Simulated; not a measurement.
A plane-wave DFT run (scalar-relativistic PAW potentials unless the input names others): input and command.

```yaml
crystal:
  lattice:
    - [3.2427024241, 0.0, 0.0]
    - [-1.621351212, 2.8082626762, 0.0]
    - [0.0, 0.0, 40.3854576128]
  atoms:
    - { symbol: Hf, position: [0.0, 0.0, 0.440172892] }
    - { symbol: O, position: [0.3354779784, 0.6709559569, 0.4641882648] }
    - { symbol: O, position: [0.6682200063, 0.3364400127, 0.4160739057] }
    - { symbol: Hf, position: [0.5, 0.0, 0.559827108] }
    - { symbol: O, position: [0.8317799937, 0.6635599873, 0.5839260943] }
    - { symbol: O, position: [0.1645220216, 0.3290440431, 0.5358117352] }
  periodic: [true, true, false]
basis:
  ecutwfc: "400 K"
kpoints:
  mp_grid: { grid: [12, 12, 1] }
hamiltonian:
  xc: pbe
  dispersion: d3bj
scf:
  occupations: { method: gaussian, width: 0.02 }
  max_iter: 50
output:
  forces: true
  eigenvalues: true
  stress: true
```

```bash
dft run input.yaml --threads 1 --pin off --max-ram 2560MiB --backend cpu --events-out ev --progress --plain --runs-dir out
```

Q: Will this input run?

A: The program refuses it, because of a cutoff in the wrong unit (basis.ecutwfc: 420 → "400 K"). With the sound run's settings it is accepted.

Abridged log:
```
Error: inconsistent input (basis.ecutwfc, kpoints): the smallest per-k basis holds n_pw = 0 plane waves (k-point 1, counted from 0 among those solved) but the deck needs at least 39 band(s) per channel, and no run solves more bands than the smallest per-k basis has plane waves; raise basis.ecutwfc until the smallest per-k basis, which caps the automatic band count, holds at least 39 plane waves
```